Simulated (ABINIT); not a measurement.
A calculation with ABINIT 10.8.3 (patched build) of SiC (ASE script, Cartesian positions):

The input run.py:

```python
import json, os
import numpy as np
from ase.units import GPa
from ase.calculators.abinit import Abinit, AbinitProfile
from ase.io import read

atoms = read('SiC.xyz')

profile = AbinitProfile(command='abinit', pp_paths=[os.path.abspath('pseudos')])
params = dict(
    pps='pawxml', xc='PBE',
    ecut=517.0163,
    pawecutdg=1034.0327,
    pawxcdev=0,
    kptopt=1,
    ngkpt=[10, 10, 10],
    nshiftk=1,
    shiftk=[0.0, 0.0, 0.0],
    ixc=11,
    nband=8,
    occopt=3,
    tsmear=0.05,
    nstep=100,
    tolvrs=1e-09,
    prtwf=0,
    prtden=0,
)

atoms.calc = Abinit(profile=profile, directory='run', **params)
energy = atoms.get_potential_energy()
forces = atoms.get_forces()
stress = atoms.get_stress()
print(f'energy {energy:.6f} eV')
print('forces (eV/A)')
print(np.round(forces, 5))
print('stress (GPa, Voigt, tension positive)', np.round(stress / GPa, 4))
json.dump(dict(energy=energy, forces=forces.tolist(), stress=stress.tolist(), cell=atoms.cell.tolist(), frac=atoms.get_scaled_positions(wrap=False).tolist()), open('results.json', 'w'))
```

The input SiC.xyz:

```xyz
2
Lattice="0.0000000000 2.4175119100 2.4175119100 2.4175119100 0.0000000000 2.4175119100 2.4175119100 2.4175119100 0.0000000000" Properties=species:S:1:pos:R:3 pbc="T T T"
Si     0.0000000000      0.0000000000      0.0000000000
C      2.4175119100      2.4175119100      2.4175119100
```

Potentials or basis: JTH PAW PBE v2.0.

Run with:

```sh
$ python run.py
```

The cell was built by a generator and needn't be a form met in nature.

Question: Write the same calculation in another form: native input, structure from a POSCAR.

Answer: As run:

run.abi

```
pp_dirpath "./"
pseudos "Si.GGA_PBE-JTH.xml, C.GGA_PBE-JTH.xml"

structure "poscar:POSCAR"
natom 2

ecut 517.016339 eV
pawecutdg 38.0
pawxcdev 0

kptopt 1
ngkpt 10 10 10
nshiftk 1
shiftk 0.0 0.0 0.0

ixc 11

nband 8
occopt 3
tsmear 0.00183747

nstep 100
tolvrs 1.0e-9

iomode 3
prtwf 0
prteig 0
prtebands 0
enunit 2
prtden 1
prtvha 1
prtvclmb 1
prtpot 1
```

File POSCAR:

```
SiC
1.0
    0.0000000000      2.4175119100      2.4175119100
    2.4175119100      0.0000000000      2.4175119100
    2.4175119100      2.4175119100      0.0000000000
Si C
1 1
Direct
    0.0000000000      0.0000000000      0.0000000000  Si
    0.5000000000      0.5000000000      0.5000000000  C
```

Potentials or basis: JTH PAW PBE v2.0.

Launch:

```sh
$ abinit run.abi > log 2>&1
```

Both were run:

|  | ASE script, Cartesian positions | native input, structure from a POSCAR |
| --- | --- | --- |
| Pressure | -38.3 GPa | -38.3 GPa |
| Band gap on the k mesh | none (metal or under the smearing width) | none (metal or under the smearing width) |
| Valence electrons inside the program's atomic spheres | Si 1.27; C 2.15 | Si 1.27; C 2.15 |

Keys that steer only the numerical path or the files written may differ.

Caveat: the pressure on the cell as given is tens of GPa.

Of two timed runs behind this (PBE single point; inputs of 2 atoms), the shorter took 11 s of wall time and the longer 12 s, on one thread of Arm Neoverse V1. The hosts were shared with other jobs, which can slow a run.
